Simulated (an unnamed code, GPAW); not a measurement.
## A script for SnS₂ (GLLB-SC)

These are simulated results from GPAW 26.7.0, not measurements. The cell was built from a prototype and was relaxed with r2SCAN in plane waves (unnamed code). It may be hypothetical. It is a single sheet, repeated along a and b, with vacuum along c. All runs are without spin polarisation.

In-plane lattice: a = 3.671 Å, b = 3.671 Å, γ = 120.0°; thickness between the outer nuclei 2.92 Å. Around Sn lie 6 S at 2.57 Å; around S lie 3 Sn at 2.57 Å.

GLLB-SC is a model potential. Its fundamental gap is the Kohn-Sham gap plus a derivative discontinuity, which the script evaluates at the band edges among the listed k points. Its total energy isn't variational and serves nothing here.

run.py reads:

```python
import json
from ase import Atoms
from gpaw import GPAW, PW, FermiDirac

atoms = Atoms(['Sn', 'S', 'S'],
              cell=[[3.67058029, 0.0, 0.0], [-1.83529014, 3.17881578, 0.0], [0.0, 0.0, 29.68792495]],
              scaled_positions=[[0.0, 0.0, 0.303153555], [0.333333333, 0.666666667, 0.352390314], [0.666666667, 0.333333333, 0.253916797]],
              pbc=True)
calc = GPAW(mode=PW(400), xc='GLLBSC', kpts={'size': (6, 6, 1), 'gamma': True},
            occupations=FermiDirac(0.02), maxiter=100, legacy_gpaw=True, txt='gpaw.txt')
atoms.calc = calc
res = {'energy': atoms.get_potential_energy(force_consistent=True)}
res['electrons'] = calc.get_number_of_electrons()
res['k'] = calc.get_ibz_k_points().tolist()
res['levels'] = [calc.get_eigenvalues(kpt=i).tolist() for i in range(len(res['k']))]
points = [[0.0, 0.0, 0.0], [0.5, 0.0, 0.0], [0.333333, 0.333333, 0.0], [0.0, 0.148437, 0.0], [0.0, 0.5, 0.0]]
bands = calc.fixed_density(kpts=points, symmetry='off', nbands=round(res['electrons']) // 2 + 6, convergence={'bands': -2}, txt='bands.txt')
res['points'] = [bands.get_eigenvalues(kpt=i).tolist() for i in range(len(points))]
homo, lumo = bands.get_homo_lumo()
potential = calc.hamiltonian.xc.response.calculate_discontinuity_potential(homo, lumo)
res['discontinuity'] = bands.hamiltonian.xc.response.calculate_discontinuity(potential)
json.dump(res, open('results.json', 'w'))
print('free energy (eV):', round(res['energy'], 5))
```

Command: `python run.py`.

The log gpaw.txt, trimmed of paths, versions and times, then the last line on the terminal. An iter line gives the energy in eV and the logarithms of the changes of orbitals (plane waves alone) and density (c: converged):

```
___ ___ ___ _ _ _
 |   |   |_  | | | |

 | | | | | . | | | |

 |__ |  _|___|_____|  26.7.0
 |___|_|

Input parameters:
  kpts: {gamma: True,
         size: (6, 6, 1)}
  maxiter: 100
  mode: {ecut: 400.0,
         name: pw}
  occupations: {fixmagmom: False,
                name: fermi-dirac,
                width: 0.02}
  xc: GLLBSC

System changes: positions, numbers, cell, pbc, initial_charges, initial_magmoms

Initialize ...

species:
  Sn:
    name:    Tin
    Z:       50.0
    valence: 14
    core:    36
    charge:  0.0  # [|e|]
    compensation charges:
      type: gauss
      rc: 0.38  # [Å]
      lmax: 2
    cutoffs:
      filter: 2.23  # [Å]
      core: 2.35  # [Å]
    projectors
    | kind |    occ | energy [eV] | rcut [Å] |

    |------|--------|-------------|----------|

    |   5s |  2.000 |     -11.581 |    1.201 |

    |   5p |  2.000 |      -5.035 |    1.270 |

    |   4d | 10.000 |     -27.256 |    1.185 |

    |    s |        |      15.630 |    1.201 |

    |    p |        |      22.176 |    1.270 |

    |    d |        |      -0.045 |    1.185 |

    Using partial waves for Sn as LCAO basis

  S:
    name:    Sulfur
    Z:       16.0
    valence: 6
    core:    10
    charge:  0.0  # [|e|]
    compensation charges:
      type: gauss
      rc: 0.24  # [Å]
      lmax: 2
    cutoffs:
      filter: 1.77  # [Å]
      core: 1.66  # [Å]
    projectors
    | kind |    occ | energy [eV] | rcut [Å] |

    |------|--------|-------------|----------|

    |   3s |  2.000 |     -20.260 |    0.974 |

    |   3p |  4.000 |     -10.120 |    0.979 |

    |    s |        |       6.952 |    0.974 |

    |    p |        |      17.091 |    0.979 |

    |    d |        |       0.000 |    0.900 |

    Using partial waves for S as LCAO basis

Reference energy: -189615.131943  # eV

Spin-paired calculation

Convergence criteria:
 Maximum [total energy] change in last 3 cyles: 0.0005 eV / valence electron
 Maximum integral of absolute [dens]ity change: 0.0001 electrons / valence electron
 Maximum integral of absolute [eigenst]ate change: 4e-08 eV^2 / valence electron
 Maximum number of scf [iter]ations: 100
 (Square brackets indicate name in SCF output, whereas a 'c' in
 the SCF output indicates the quantity has converged.)

Symmetries present (total): 2

  ( 1  0  0)  ( 0 -1  0)
  ( 0  1  0)  (-1  0  0)
  ( 0  0  1)  ( 0  0  1)

36 k-points: 6 x 6 x 1 Monkhorst-Pack grid + [1/12,1/12,0.000000]
13 k-points in the irreducible part of the Brillouin zone
       k-points in crystal coordinates                weights
   0:     0.00000000    0.00000000    0.00000000          1/36
   1:     0.16666667   -0.16666667    0.00000000          2/36
   2:     0.16666667    0.00000000    0.00000000          4/36
   3:     0.16666667    0.16666667    0.00000000          2/36
   4:     0.33333333   -0.33333333    0.00000000          2/36
   5:     0.33333333   -0.16666667    0.00000000          4/36
   6:     0.33333333    0.00000000    0.00000000          4/36
   7:     0.33333333    0.16666667    0.00000000          4/36
   8:     0.33333333    0.33333333    0.00000000          2/36
   9:     0.50000000    0.00000000    0.00000000          2/36
          ...
  12:     0.50000000    0.50000000    0.00000000          1/36

Wave functions: Plane wave expansion
  Cutoff energy: 400.000 eV
  Number of coefficients (min, max): 6175, 6360
  Pulay-stress correction: 0.000000 eV/Ang^3 (de/decut=0.000000)
  Using FFTW library
  ScaLapack parameters: grid=1x1, blocksize=None
  Wavefunction extrapolation:
    Improved wavefunction reuse through dual PAW basis

Occupation numbers: Fermi-Dirac:
  width: 0.0200  # eV

Eigensolver
   Davidson(niter=2)

Densities:
  Coarse grid: 18*18*140 grid
  Fine grid: 36*36*280 grid
  Total Charge: 0.000000

Density mixing:
  Method: separate
  Backend: msr1
  Linear mixing parameter: 0.05
  old densities: 10
  Width of damping distribution: 1.1
  Damping of long wavelength oscillations: 20

Hamiltonian:
  XC and Coulomb potentials evaluated on a 36*36*280 grid
  Using the GLLBSC Exchange-Correlation functional
  External potential:
    NoExternalPotential

XC parameters: GLLBSC functional being used consists of
  -----------------------------------------------------------------------
  | Weight | Module     | Description                                   |

  -----------------------------------------------------------------------
  |  1.000 | SCREENING  | GGA_X_PBE_SOL with 2 nearest neighbor stencil |

  |  1.000 | RESPONSE   | eps=0.0500 eV                                 |

  |  1.000 | XC         | GGA_C_PBE_SOL with 2 nearest neighbor stencil |

  -----------------------------------------------------------------------

Total number of cores used: 1

Number of atoms: 3
Number of atomic orbitals: 17
Number of bands in calculation: 17
Number of valence electrons: 26
Bands to converge: occupied

... initialized

Initializing position-dependent things.

Density initialized from atomic densities
Creating initial wave functions:
  17 bands from LCAO basis set
Positions:
   0 Sn     0.000000    0.000000    9.000000    ( 0.0000,  0.0000,  0.0000)
   1 S      0.000000    2.119211   10.461737    ( 0.0000,  0.0000,  0.0000)
   2 S      1.835290    1.059605    7.538263    ( 0.0000,  0.0000,  0.0000)

Unit cell:
           periodic     x           y           z      points  spacing
  1. axis:    yes    3.670580    0.000000    0.000000    18     0.1766
  2. axis:    yes   -1.835290    3.178816    0.000000    18     0.1766
  3. axis:    yes    0.000000    0.000000   29.687925   140     0.2121

  Lengths:   3.670580   3.670580  29.687925
  Angles:   90.000000  90.000000 120.000000

Effective grid spacing dv^(1/3) = 0.1969

iter:   1   -16.324442
iter:   2   -16.095951   -1.04  -1.05
iter:   3   -14.761135   -1.46  -1.05
iter:   4   -14.577496   -1.90  -1.39
iter:   5   -14.268216   -2.15  -1.41
iter:   6   -14.229346   -3.23  -2.09
iter:   7   -14.196983   -3.33  -2.01
iter:   8   -14.199492   -3.25  -2.07
iter:   9   -14.197553c  -4.15  -3.08
iter:  10   -14.196027c  -4.65  -3.26
iter:  11   -14.196152c  -4.89  -3.49
iter:  12   -14.197621c  -5.13  -3.48
iter:  13   -14.197066c  -5.57  -3.77
iter:  14   -14.196890c  -5.95  -3.86
iter:  15   -14.196839c  -6.30  -4.31c
iter:  16   -14.196908c  -6.74  -4.23c
iter:  17   -14.196926c  -7.26  -5.22c
iter:  18   -14.196916c  -7.64c -5.14c

Converged after 18 iterations.

Energy contributions relative to reference atoms: (reference = -189615.131943)

Kinetic:        +44.476297
Potential:      -40.440229
External:        +0.000000
XC:             -18.453724
Entropy (-ST):   -0.000000
Local:           +0.220739
SIC:             +0.000000
--------------------------
Free energy:    -14.196916
Extrapolated:   -14.196916

GLLBSC response reference energy: -6.37822 eV (from HOMO)

Showing only first 2 kpts
 Kpt  Band  Eigenvalues  Occupancy
  0    11     -6.48464    2.00000
  0    12     -6.48464    2.00000
  0    13     -3.44941    0.00000
  0    14     -2.04198    0.00000

  1    11     -7.02739    2.00000
  1    12     -6.37821    2.00000
  1    13     -3.03997    0.00000
  1    14     -1.15382    0.00000

Fermi level: -5.23620

Gap: 1.987 eV
Transition (v -> c):
  (s=0, k=2, n=12, [0.17, 0.00, 0.00]) -> (s=0, k=9, n=13, [0.50, 0.00, 0.00])
Direct/indirect transitions are different
Direct gap: 2.219 eV
Transition at: (s=0, k=9, n=12, [0.50, 0.00, 0.00])

free energy (eV): -14.19692
```

The gap in the log is over the mesh alone; results.json adds the listed points. GLLB-SC gives a gap of 2.92 eV (1.985 eV Kohn-Sham over the listed points plus 0.932 eV discontinuity). On the same cell, plane-wave PBE (unnamed code, 12×12×1 k points and the special points) gives a gap of 1.64 eV and r2SCAN a gap of 1.97 eV; on shared hosts these took about 11 and 30 core-seconds on the 3-atom cell. Spin-orbit coupling, left out in all these runs, can cut or reorder the gap by tenths of an eV, up to about 1 eV with Pb or Bi.

Spin-orbit coupling is left out, which matters wherever the heavy atoms make up the band edges.
